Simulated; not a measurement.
All numbers below come from DFT PBE, scalar-relativistic, plane waves, PAW. All cells share a 420 eV cutoff and Γ-centred k meshes spaced about 0.3 Å⁻¹ or finer (0.25 for metals, 2π included). No spin polarisation.

Temperature and zero-point effects are left out.

Two relaxed structures of Rb3Sr3Pb2:

A.

```xyz
8
Lattice="5.5118 0.0000 0.0000 0.0000 5.5118 0.0000 0.0000 0.0000 12.2520" Properties=species:S:1:pos:R:3 pbc="T T T"
Rb    0.0000    0.0000    6.1260
Rb    0.0000    0.0000    0.0000
Rb    2.7559    2.7559    6.1260
Sr    0.0000    2.7559    9.3355
Sr    2.7559    0.0000    2.9166
Sr    2.7559    2.7559    0.0000
Pb    2.7559    0.0000    9.5858
Pb    0.0000    2.7559    2.6663
```

B.

```xyz
8
Lattice="4.8806 0.0000 0.0000 0.0000 5.8598 0.0000 0.0000 0.0000 12.8240" Properties=species:S:1:pos:R:3 pbc="T T T"
Rb    2.4403    0.0000    0.0000
Rb    0.0000    2.9299    6.4120
Rb    0.0000    2.9299    0.0000
Sr    2.4403    2.9299    3.3154
Sr    2.4403    2.9299    9.5086
Sr    2.4403    0.0000    6.4120
Pb    0.0000    0.0000    3.5173
Pb    0.0000    0.0000    9.3067
```

**Question.** Which is lower in energy, and by how much?

**Answer.** B is lower, by 11 meV/atom. A has space group P-4m2 (No. 115), 46.5 Å³/atom and no gap on its mesh; B has space group Pmmm (No. 47), 45.8 Å³/atom and no gap. Counting all near atoms (those within 1.25 times the shortest distance at each site; a plus sign parts nearer from farther groups; a slash parts the counts of unlike sites), A has Rb 12, Sr 12, Pb 8+4 and B has Rb 12/4+8/8+4, Sr 12/8+4, Pb 12. In A, Rb on its first site has 4 Rb at 3.90 Å, 4 Sr at 4.23 Å and 4 Pb at 4.42 Å; Sr on a site of symmetry 2mm has 4 Pb at 3.91 Å, 2 Sr at 4.01 Å and 6 Rb at 4.01–4.23 Å; Pb has 2 Rb at 3.83 Å, 6 Sr at 3.83–3.91 Å and 4 Rb at 4.42 Å; 3 more sites not described. In B, Rb on its first site is surrounded by 4 Rb at 3.81 Å, 4 Pb at 4.28 Å, 4 Sr at 4.42 Å and 2 Rb at 4.88 Å; around Sr on a site of symmetry mm2 lie 4 Pb at 3.82 Å, 4 Rb at 3.94–4.12 Å, 2 Sr at 4.26 Å, 2 Rb at 4.42 Å and 2 Sr at 4.88 Å; Pb is surrounded by 6 Sr at 3.79–3.82 Å, 4 Rb at 4.12–4.28 Å, 2 Rb at 4.58 Å and 2 Pb at 4.88 Å; 3 more sites not described. Both come from trial cells of a structure search, whose lowest cell (P-62m, 53.0 Å³/atom) lies 40 meV/atom below the lower of the two.

For metals, differences of a few meV/atom aren't resolved. Spin–orbit coupling, which can matter for Pb, is left out. Cells relaxed within their symmetry can be saddle points. Some structure types and database cells were kept out of the candidates from the start, so a known form may be missing.

Timing: 3 of the runs behind this (PBE cell relaxation; inputs of 8 atoms) needed 5.7 to 11 min of wall time each, on one thread of Arm Neoverse V2. Launch command: `dft run input.yaml --threads 1 --pin off --max-ram 2560MiB --backend cpu --events-out ev --progress --plain --runs-dir out`. The hosts were shared with other jobs. The program was a development build.
